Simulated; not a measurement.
# MgCN2: the cost of one run

Program: an electronic-structure code. Level of theory: DFT PBEsol, scalar-relativistic, plane waves, PAW. These are calculated values, not measurements.

1 further run of the same task is left out (it didn't finish).

## Step 1: The structure to begin with

Symmetry: R-3m, No. 166, trigonal system. The conventional cell has a = 3.262 Å, b = 3.262 Å, c = 14.146 Å, α = 90.00°, β = 90.00°, γ = 120.00°. Mg (site symmetry -3m) has 6 N at 2.20 Å as nearest neighbours. C (site symmetry -3m) is surrounded by 2 N at 1.23 Å. N (site symmetry 3m) has 1 C at 1.23 Å as nearest neighbours.

Structure file:

```xyz
4
Lattice="1.6308 0.9415 4.7154 -1.6308 0.9415 4.7154 0.0000 -1.8831 4.7154" Properties=species:S:1:pos:R:3 pbc="T T T"
Mg    0.0000    0.0000    0.0000
C     0.0000    0.0000    7.0731
N     0.0000    0.0000    5.8438
N     0.0000    0.0000    8.3024
```

It goes back to an entry of the Materials Project, which need not be the stable form.

It is the result of an earlier relaxation at this level (volume 10.86 Å³/atom; gap on the mesh: 3.78 eV).

## Step 2: The scan

The energy is mapped over two homogeneous strains (x along [1 0 0], y along [1 2 0], z along [0 0 1] of the conventional cell).

- engineering shear strain xy: 7 values from −8.0 to 8.0 %
- normal strain along z: 7 values from −4.00 to 4.00 %

Nothing else is relaxed (fractional coordinates fixed). Energies count from the relaxed crystal. Points are written as (first, second).

## Step 3: Point (0.0 %, −4.00 %)

The input, input.yaml:

```yaml
crystal:
  lattice:
    - [1.6307695118, 0.9415252166, 4.5267829395]
    - [-1.6307695118, 0.9415252166, 4.5267829395]
    - [0.0, -1.8830504333, 4.5267829395]
  atoms:
    - { symbol: Mg, position: [0.0, 0.0, 0.0] }
    - { symbol: C, position: [0.5, 0.5, 0.5] }
    - { symbol: "N", position: [0.4131014347, 0.4131014347, 0.4131014347] }
    - { symbol: "N", position: [0.5868985653, 0.5868985653, 0.5868985653] }
basis:
  ecutwfc: 520.0
kpoints:
  mp_grid: { grid: [9, 9, 9] }
hamiltonian:
  xc: pbesol
scf:
  occupations: { method: gaussian, width: 0.05 }
output:
  forces: true
  stress: true
  eigenvalues: true
  write_density: true
  write_potential: true
  elf: true
  volumetric_format: npy
```

Command:

```console
dft run input.yaml --threads 1 --pin off --max-ram 2048MiB --backend cpu --events-out ev --progress --plain --runs-dir out
```

What time and memory should one allow on 1 thread of Arm Neoverse V2, shared host?

About 4.7 s, with a peak of 0.35 GiB.
